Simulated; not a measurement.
Theory: DFT PBE, scalar-relativistic, plane waves, PAW. Settings: cutoff 420 eV, Γ-centred meshes spaced at most about 0.3 Å⁻¹, and about 0.25 Å⁻¹ or finer for metals (2π included), Gaussian smearing. No spin polarisation.

Each guess is relaxed in cell and atoms at zero pressure, on a coarse mesh first where it starts far from rest and then on a converged one. The steps can't lower the symmetry of the start, but it can rise. Energies are static (0 K, no zero-point motion).

Two unrelaxed guesses for InGa3As2:

A.

```yaml
crystal:
  lattice:
    - [3.43429, 0.00000, 0.00000]
    - [0.00000, 3.43429, 0.00000]
    - [0.00000, 0.00000, 10.26752]
  atoms:
    - { symbol: In, position: [0.00000, 0.00000, 0.00000] }
    - { symbol: Ga, position: [0.50000, 0.50000, 0.18374] }
    - { symbol: Ga, position: [0.50000, 0.50000, 0.50000] }
    - { symbol: Ga, position: [0.50000, 0.50000, 0.81626] }
    - { symbol: As, position: [0.00000, 0.00000, 0.33426] }
    - { symbol: As, position: [0.00000, 0.00000, 0.66574] }
```

B.

```yaml
crystal:
  lattice:
    - [2.80559, -4.65571, 0.00000]
    - [2.80559, 4.65571, 0.00000]
    - [0.00000, 0.00000, 4.48610]
  atoms:
    - { symbol: In, position: [0.50000, 0.50000, 0.00000] }
    - { symbol: Ga, position: [0.16659, 0.83341, 0.00000] }
    - { symbol: Ga, position: [0.83341, 0.16659, 0.00000] }
    - { symbol: Ga, position: [0.00000, 0.00000, 0.50000] }
    - { symbol: As, position: [0.00000, 0.50000, 0.50000] }
    - { symbol: As, position: [0.50000, 0.00000, 0.50000] }
```

**Question.** Do they relax into the same structure? If not, which is lower?

**Answer.** No. A ends lower, by 29 meV/atom. A: P4/mmm at 20.2 Å³/atom → P4/mmm at 20.9 Å³/atom; B: Cmmm at 19.5 Å³/atom → Cmmm at 22.2 Å³/atom. Counting As atoms around Ga and In (those within 1.25 times the shortest such distance or 1.15 times the sum of covalent radii, 1.27 where that leaves under three; the shortest distance is added where it exceeds 1.18 times the sum of covalent radii; a slash parts the counts of unlike sites), the end of A has In 2 from 3.7 Å, Ga 4/8 from 3.0 Å and the end of B has In 8 from 3.7 Å, Ga 4/4 from 2.9 Å. End of A. Conventional cell: a = 3.328 Å, c = 11.298 Å. In is surrounded by 8 Ga at 3.21 Å, 4 In at 3.33 Å and 2 As at 3.73 Å; around Ga on a site of symmetry 4mm lie 4 As at 2.82 Å, 4 In at 3.21 Å and 5 Ga at 3.33–3.47 Å; around As lie 4 Ga at 2.82 Å, 4 Ga at 3.04 Å, 4 As at 3.33 Å and 1 In at 3.73 Å; 1 more site not described. End of B. Conventional cell: a = 5.683 Å, b = 9.663 Å, c = 4.843 Å. In has 6 Ga at 3.24–3.26 Å, 8 As at 3.70 Å and 4 Ga at 3.73 Å; Ga on a site of symmetry m2m has 2 Ga at 2.90 Å, 4 As at 2.93 Å, 3 Ga at 3.18–3.29 Å and 3 In at 3.24–3.26 Å; As has 6 Ga at 2.80–2.93 Å, 2 As at 2.84 Å and 4 In at 3.70 Å; 1 more site not described.

Ends held by symmetry can be saddle points. Even the lowest of the cells shown lies +0.11 eV/atom against the elements. The k mesh leaves some 4 meV/atom of noise in the energy of each metallic cell. Some structure types and database cells were kept out of the candidates from the start, so a known form may be missing.
